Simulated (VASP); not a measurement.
# KCl: G0W0 on PBE, by tags set and frequency points

KCl, Fm-3m (no. 225), 2 atoms in the cell. PBE, GW; PAW potentials K_sv_GW, Cl_GW (PBE set).

| Tags set | Frequency points | Quasiparticle gap on the mesh (eV) | Gap of the starting point on the mesh (eV) | Quasiparticle gap at the zone centre (eV) | Starting gap at the zone centre (eV) | Correction of the gap between the band edges on the mesh (eV) |
|---|---|---|---|---|---|---|
| NOMEGA = 48, OMEGAMAX left out | 48 | 7.94 | 5.19 | 7.94 | 5.19 | 2.75 |
| NOMEGA = 48, OMEGAMAX = 30 | 48 | 7.96 | 5.19 | 7.96 | 5.19 | 2.77 |
| NOMEGA = 96, OMEGAMAX left out | 96 | 7.94 | 5.19 | 7.94 | 5.19 | 2.75 |
| NOMEGA = 96, OMEGAMAX = 30 | 96 | 7.93 | 5.19 | 7.93 | 5.19 | 2.74 |
| NOMEGA = 96, OMEGAMAX = 20 | 96 | 7.93 | 5.19 | 7.93 | 5.19 | 2.74 |
| NOMEGA = 96, OMEGAMAX = 60 | 96 | 7.96 | 5.19 | 7.96 | 5.19 | 2.77 |
| NOMEGA = 200, OMEGAMAX left out | 200 | 7.97 | 5.19 | 7.97 | 5.19 | 2.78 |
| NOMEGA = 200, OMEGAMAX = 30 | 200 | 7.95 | 5.19 | 7.95 | 5.19 | 2.76 |

Limits: the gaps are those between levels on the mesh, so a band edge that lies off it isn't seen.

## Input of the first row

INCAR.step1:
```
SYSTEM = KCl
PREC = Accurate
ENCUT = 300
ISMEAR = 0
SIGMA = 0.05
LASPH = .TRUE.
LREAL = .FALSE.
GGA = PE
ALGO = Normal
EDIFF = 1E-8
NELM = 150
LWAVE = .TRUE.
LCHARG = .FALSE.
KPAR = 4
```

INCAR.step2, as INCAR.step1 but for:
```
- ALGO = Normal
- NELM = 150
+ ALGO = Exact
+ NELM = 1
+ ISTART = 1
+ NBANDS = 216
+ LOPTICS = .TRUE.
```

INCAR.step3:
```
SYSTEM = KCl
PREC = Accurate
ENCUT = 300
ISMEAR = 0
SIGMA = 0.05
LASPH = .TRUE.
LREAL = .FALSE.
GGA = PE
ALGO = EVGW0
NBANDS = 216
NBANDSGW = 12
ENCUTGW = 130
NOMEGA = 48
PRECFOCK = Fast
ISTART = 1
LWAVE = .FALSE.
LCHARG = .FALSE.
NELMGW = 1
KPAR = 4
```

KPOINTS:
```
k-points
0
Gamma
  4 4 4
```

POSCAR:
```
KCl
1.0
    0.0000000000      3.1464700000      3.1464700000
    3.1464700000      0.0000000000      3.1464700000
    3.1464700000      3.1464700000      0.0000000000
K Cl
1 1
Direct
    0.0000000000      0.0000000000      0.0000000000
    0.5000000000      0.5000000000      0.5000000000
```

Commands (each step's output is kept before the next begins):
```
cat potpaw_PBE.64/K_sv_GW/POTCAR potpaw_PBE.64/Cl_GW/POTCAR > POTCAR
cp INCAR.step1 INCAR
mpirun -np 4 vasp_std > vasp.out
cp INCAR.step2 INCAR
mpirun -np 4 vasp_std > vasp.out
cp INCAR.step3 INCAR
mpirun -np 4 vasp_std > vasp.out
```

Changes of the last row against the first:
```
(step 3)
- NOMEGA = 48
+ NOMEGA = 200
+ OMEGAMAX = 30
```

VASP 6.6.1 took 31 s on 4 cores (Intel Xeon 6975P-C (Granite Rapids)), a shared host.
